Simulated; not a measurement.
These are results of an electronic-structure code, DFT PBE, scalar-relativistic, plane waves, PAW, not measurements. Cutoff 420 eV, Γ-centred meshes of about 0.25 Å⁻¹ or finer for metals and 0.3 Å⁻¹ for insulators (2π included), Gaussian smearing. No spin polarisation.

Temperature and zero-point effects are left out.

Two relaxed structures of CaLu₂Pd₃C₃:

1. Space group P-62m (No. 189), hexagonal, a = 7.388 Å, c = 3.910 Å. Ca is surrounded by 3 Pd at 2.78 Å and 6 C at 3.29 Å; Lu is surrounded by 3 C at 2.37 Å, 6 Pd at 3.03 Å and 2 Lu at 3.91 Å; Pd has 2 C at 1.96 Å, 1 Ca at 2.78 Å and 4 Lu at 3.03 Å; C has 2 Pd at 1.96 Å, 2 Lu at 2.37 Å and 2 Ca at 3.29 Å.

2. Space group P-6m2 (No. 187), hexagonal, a = 6.035 Å, c = 5.655 Å. Ca has 2 C at 2.83 Å, 6 Pd at 3.42 Å and 3 Lu at 3.48 Å; Lu on its first site has 6 Pd at 3.23 Å, 3 Ca at 3.48 Å and 6 C at 3.54 Å; Lu on its second site has 2 C at 2.20 Å and 6 Pd at 3.02 Å; around Pd lie 1 C at 1.92 Å, 2 Pd at 2.70 Å, 2 Lu at 3.02 Å, 2 Lu at 3.23 Å, 2 Pd at 3.33 Å and 2 Ca at 3.42 Å; around C on a site of symmetry -6m2 lie 3 Pd at 1.92 Å and 2 Ca at 2.83 Å; 1 more site not described.

Problem. Which form is favoured at zero pressure, and by what margin per atom?

Solution. Cell 1 is lower, by 63 meV/atom. Cell 1 has space group P-62m (No. 189), 20.5 Å³/atom and no gap on its mesh; cell 2 has space group P-6m2 (No. 187), 19.8 Å³/atom and no gap. Counting C atoms around Ca, Lu and Pd (those within 1.25 times the shortest such distance or 1.15 times the sum of covalent radii; the shortest distance is added where it is long for a bond; a slash parts the counts of unlike sites), cell 1 has Ca 6 from 3.3 Å, Lu 3, Pd 2 and cell 2 has Ca 2, Lu 2/6 from 3.5 Å, Pd 1. Cell 2 holds C–C pairs (shortest 1.25 Å); in cell 1 the shortest C–C distance is 3.91 Å. The lower one is the more open, so pressure narrows the difference. Even the lower one lies +0.09 eV/atom against the reference forms of the elements (uncorrected), so neither is stable at this level. Both come from trial cells of a structure search, whose lowest cell (P-62m, 15.3 Å³/atom) lies 173 meV/atom below the lower of the two.

Trial moments fell under 0.15 μB along the way in P-62m and P-6m2; another start might hold them. Cells relaxed within their symmetry can be saddle points. Some structure types and database cells were kept out of the candidates from the start, so a known form may be missing.

Wall-clock times with 9 atoms in the input, where recorded: PBE single point (2 runs), 1.7 to 2.1 min each; PBE cell relaxation (3 runs), 5.2 to 10 min each. They ran on one thread of Intel Xeon at 2.5 GHz (Skylake/Cascade Lake). Launch command: `dft run input.yaml --threads 1 --pin off --max-ram 2560MiB --backend cpu --events-out ev --progress --plain --runs-dir out`. The times give a sense of scale, and aren't a controlled comparison. The hosts were shared, so the times are rough. The program was a development build.
